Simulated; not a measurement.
The calculation used DFT PBE, scalar-relativistic, plane waves, PAW, and for the lanthanide a 4f-in-core norm-conserving potential. All cells share a 660 eV cutoff and Γ-centred k meshes spaced at most about 0.3 Å⁻¹ (about 0.25 or finer for metals, 2π included). No spin polarisation.

Each guess is relaxed in cell and atoms at zero pressure, on a coarse mesh first where it starts far from rest and then on a converged one. The steps can't lower the symmetry of the start, but it can rise. Energies are static (0 K, no zero-point motion).

Two unrelaxed guesses for PrZn:

A.

Space group F-43m (No. 216). a = 5.818 Å, b = 5.818 Å, c = 5.818 Å, α = 90.00°, β = 90.00°, γ = 90.00°
```tsv
atom	site	symmetry	x	y	z
Pr	4a	-43m	0.0000	0.0000	0.0000
Zn	4c	-43m	0.2500	0.2500	0.2500
```

B.

Space group P-6m2 (No. 187). a = 3.377 Å, b = 3.377 Å, c = 5.285 Å, α = 90.00°, β = 90.00°, γ = 120.00°
```csv
atom,site,symmetry,x,y,z
Pr,1f,-6m2,0.6667,0.3333,0.5000
Zn,1c,-6m2,0.3333,0.6667,0.0000
```

Question: Where do they end, and which end is lower?

Answer: B ends lower, by 0.60 eV/atom. A: F-43m at 24.6 Å³/atom → F-43m (zinc blende type) at 37.7 Å³/atom; B: P-6m2 at 26.1 Å³/atom → P-6m2 (tungsten carbide type) at 27.5 Å³/atom. Counting all near atoms (those within 1.25 times the shortest distance at each site; a plus sign parts nearer from farther groups), the end of A has Pr 4, Zn 4 and the end of B has Pr 6+6, Zn 6+6. End of A. Conventional cell: a = 6.705 Å. Around Pr lie 4 Zn at 2.90 Å; around Zn lie 4 Pr at 2.90 Å. End of B. Conventional cell: a = 3.680 Å, c = 4.696 Å. Pr is surrounded by 6 Zn at 3.17 Å and 6 Pr at 3.68 Å; around Zn lie 6 Pr at 3.17 Å and 6 Zn at 3.68 Å.

Ends held by symmetry can be saddle points. Neither end is the lowest form computed: that has the caesium chloride type, space group Pm-3m (No. 221) and lies 272 meV/atom below the better end. Some types were kept out of the candidates beforehand, so the set may lack a known form.

The lanthanide is trivalent by construction, without f bands, f moments or other valences.
